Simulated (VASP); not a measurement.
Input of a VASP 6.6.1 run:

The input INCAR:

```
ALGO = Fast
EDIFF = 1E-7
ENCUT = 520
GGA = PS
ISIF = 2
ISMEAR = 0
ISPIN = 2
LASPH = T
LCHARG = F
LMAXMIX = 4
LORBIT = 11
LREAL = F
LWAVE = F
MAGMOM = 0.66 0 0
NELM = 60
PREC = Accurate
SIGMA = 0.05
```

The input KPOINTS:

```
k-points
0
Gamma
  6 6 3
```

Contents of POSCAR:

```
ReSe2
1.0
    3.7207604200      0.0000000000      0.0000000000
   -1.8603802100      3.2222730500      0.0000000000
    0.0000000000      0.0000000000      6.0023587900
Re Se
1 2
Direct
    0.0000000000      0.0000000000      0.0000000000
    0.3333333333      0.6666666667      0.2520000000
    0.6666666667      0.3333333333      0.7480000000
```

Potentials or basis: VASP PAW PBE potentials, release 64 (Re, Se).

Run with:

```console
$ cat potpaw_PBE.64/Re/POTCAR potpaw_PBE.64/Se/POTCAR > POTCAR
$ mpirun -np 1 vasp_std > vasp.out
```

Predict the pressure.

-13.6 GPa.

Estimate the band gap on the k mesh.

none (metal or under the smearing width).

What does it give for the site moments?

Re +0.93; Se -0.02 μB.

Stress tensor (GPa, compression positive):
```
-15.11   0.00   0.00
  0.00 -15.11   0.00
  0.00   0.00 -10.61
```

Caveat: the PAW data sets were made with another functional, which shifts forces and pressure a little; this functional lacks dispersion, which binds the layers, so the pressure and a relaxed spacing across them are unreliable. Spin-orbit coupling is left out, which matters for the levels of Re.

Cost: the PBEsol single point behind this (3 atoms in its input) took 35 s on one MPI rank of Intel Xeon 6975P-C (Granite Rapids). The host was shared, so the time is rough.
